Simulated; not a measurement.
This input for GdRh (CsCl-type structure) was spoiled on purpose:

```yaml
crystal:
  lattice:
    - [2.72398228, 0.0, 0.0]
    - [0.0, 2.72398228, 0.0]
    - [0.0, 0.0, 2.72398228]
  atoms:
    - { symbol: Gd, position: [0.0, 0.0, 0.0], spin: 7.0 }
    - { symbol: Rh, position: [0.5, 0.5, 0.5] }
basis:
  ecutwfc: 420
  ecutrho_ratio: 4
kpoints:
  mp_grid: { grid: [10, 10, 10] }
hamiltonian:
  xc: pbesol
scf:
  occupations: { method: gaussian, width: 0.05 }
  max_iter: 60
output:
  forces: true
  stress: true
magnetization:
  spin_polarized: true
```

Launched as:
```sh
dft run input.yaml --threads 4 --pin off --max-ram 4096MiB --backend cpu --events-out ev --progress --plain --runs-dir out
```

What the program printed:

SCF trace (energy estimate counted from the last row):
```tsv
iteration	ΔE (eV)	density residual (eV)	M (μB)
1	-3.172	1.69e1	6.456
2	-0.423	3.67e0	6.502
3	0.196	3.90e-2	6.417
4	-0.019	1.45e-1	6.353
5	0.033	3.36e-3	6.348
6	0.021	1.50e-3	6.330
7	3.9e-03	6.04e-4	6.300
8	2.1e-04	2.20e-4	6.280
9	4.0e-06	5.78e-7	6.284
10	0.000	1.74e-7	6.284
11	0.000	4.61e-8	6.284
12	0.000	2.81e-9	6.284
```

```
SCF 1 converged in 12 iterations: F = -15557.714488 eV  dr2 = 2.81e-9
SCF converged after 12 iterations
Magnetization: 6.2838 μB (20.6419 up, 14.3581 down)
Absolute magnetization: 6.4025 μB (∫|ρ↑−ρ↓|, with the PAW one-centre terms)
Per-site moments (μB) at R_I (Å): [(6.23519, 0.97310), (-0.05242, 0.97310)]
Free energy (F): -15557.714488 eV
E sigma→0 (E₀):  -15557.714076 eV
Entropy (-TS):   -0.000823 eV (-0.411 meV/atom)
Fermi energy:    38.042322 eV
--- Forces (eV/Å), atoms counted from 1 ---
  atom   1  Gd     0.00000000     0.00000000     0.00000000
  atom   2  Rh     0.00000000     0.00000000     0.00000000
--- Stress (GPa, compression-positive) ---
      303.798250       0.000000       0.000000
        0.000000     303.798250       0.000000
        0.000000       0.000000     303.798250
  P = ⅓ Tr σ = 303.7982 GPa (3037.982 kbar)
```

What is wrong with it?

A lattice far too small. Against the sound input: crystal.lattice: [[2.72398228, 0.0, 0.0], [0.0, 2.72398228, 0.0], [0.0, 0.0, 2.72398228]] (the cap on iterations is only a precaution).

The run converged all the same; its pressure of 304 GPa shows the fault against the sound run's. Its energy lies 5240 meV/atom from the sound one.  The run before the change (PBEsol, 420 eV, 10×10×10 mesh) gave:

```tsv
run	P (GPa)	gap on the mesh (eV)	cell moment (μB)	largest force component (eV/Å)
sound	0.0	metal	6.98	0.000
spoiled	303.8	metal	6.28	0.000
```

The two runs also differ in their start: the sound one had the moments 7.65, 0.00 μB typed, and went on from the state of an earlier run.

The start was a prototype's sites filled with these elements; the Crystallography Open Database holds the compound in this structure.

Of that run: Without a U the 4f levels of Gd lie too near the Fermi level, so their share of the states there, and what hangs on it, is overstated. Only parallel moments were tried, so the real magnetic order may be another.

Timing: of two timed runs behind this (inputs of 2 atoms), the shorter took 4.3 s of wall time and the longer 12 s, on 4 threads (processor not recorded). The program was a development build.
